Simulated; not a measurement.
## Which arrangement of a defect in zincblende GaSb is lowest?

Calculated with an electronic-structure code (density functional theory, PAW, plane waves); no spin–orbit coupling unless a column names it. Supercell Ga33Sb32, charge +1, a = 12.227 Å, b = 12.227 Å, c = 12.227 Å, α = 90.00°, β = 90.00°, γ = 90.00°, the single k point (¼, ¼, ¼) without its symmetry partners. All starts hold the same atoms, so total energies compare directly. Each was relaxed with PBEsol in a fixed cell.

Starts (places in fractions of the cell):
- start 1: Ga started in the widest void at (0.375, 0.375, 0.375)
- start 2: an added Ga started as a split pair with a Ga atom at (0.500, 0.500, 0.500)

Problem. Which start is likely to end lowest, and by about how much?

Solution. All starts ended in one structure, by their energies and neighbours.

```
  start  PBEsol energy above the lowest (eV)  moment (μB; PBEsol)        nearest atoms at the end (Å)
start 1                                 0.00          0 (no spin)  Ga 2.76, Ga 2.76, Ga 2.76, Ga 2.80
start 2                                 0.00          0 (no spin)  Sb 2.61, Sb 2.71, Sb 2.72, Sb 2.72
```

In start 2 an atom moved over 1.2 Å, so the end is another structure than the start's name says. Two or more spare electrons ran without spin, so states with unpaired spins weren't tried; where they sit decides much of these differences. PBEsol nearly closes this host's gap, so charges may not sit on the defect.

Nearest atoms count from the first placed atom, else from the first vacant site. Each end is a point of small forces, not tested as a minimum, and a lower structure may exist that no start reached.

Of two timed runs behind this (inputs of 65 atoms), the shorter needed 5.9 s of wall time and the longer 50 s, on one NVIDIA GB200 or H100 GPU, with 4 to 8 threads of AMD EPYC 7R13 or Arm Neoverse V2. Among them: PBEsol relaxation, 50 s on one NVIDIA H100 GPU, with 4 threads. Launch command of the longer: `dft run in.yaml --threads 4 --pin off --max-ram 61750MiB --runs-dir r --events-out ev --progress --plain --backend cuda --devices 0, --max-vram 37GiB`. The machines were shared, and the program was a development build.
